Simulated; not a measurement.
Free-standing sheet of LaAs, relaxed with PBE+D3(BJ):

```yaml
crystal:
  lattice:
    - [4.93798, 0.00000, 0.00000]
    - [-2.46899, 4.27642, 0.00000]
    - [0.00000, 0.00000, 28.00000]
  periodic: [true, true, false]
  atoms:
    - { symbol: La, position: [0.33333, 0.66667, 0.50003] }
    - { symbol: As, position: [0.66667, 0.33333, 0.49997] }
```

All runs: unnamed code, plane waves and PAW. First level: PBE+D3(BJ), scalar-relativistic. Plane waves to 420 eV, a k mesh through Γ of 6×6×1 on the computed 2-atom cell and Gaussian smearing (0.02 eV); no spin polarisation. No periodic images along c.

For this level, the band gap on the sampled k points is 1.21 eV, the least direct gap is 1.58 eV and the ionisation potential from the Kohn-Sham band edge is 3.69 eV. The electron affinity from the Kohn-Sham band edge is 2.48 eV.

**Question.** What does PBE+D3(BJ) with spin-orbit coupling give at the same atoms (6×6×1 mesh, 420 eV)?

**Answer.** Band gap on the sampled k points 1.16 eV; least direct gap 1.46 eV; ionisation potential from the Kohn-Sham band edge 3.64 eV; electron affinity from the Kohn-Sham band edge 2.48 eV.

Empty f levels come out too low without a Hubbard U and can form the conduction band's edge or flat bands above it. The sheet is a generated trial structure of the honeycomb type, which may not exist.

Spin-orbit coupling narrows the gap by 0.05 eV: against the vacuum the valence top moves by +0.05 eV and the conduction bottom by 0.00 eV.

Wall times with 2 atoms in the input: PBE+D3(BJ) single point, 33 s; PBE+D3(BJ) single point with spin-orbit coupling, 98 s. They ran on 2 threads of Arm Neoverse V1. Launch command: `dft run input.yaml --threads 2 --pin off --max-ram 5632MiB --backend cpu --events-out ev --progress --plain --runs-dir out`. Each time covers all that its run computed. The hosts were shared with other jobs. The program was a development build.
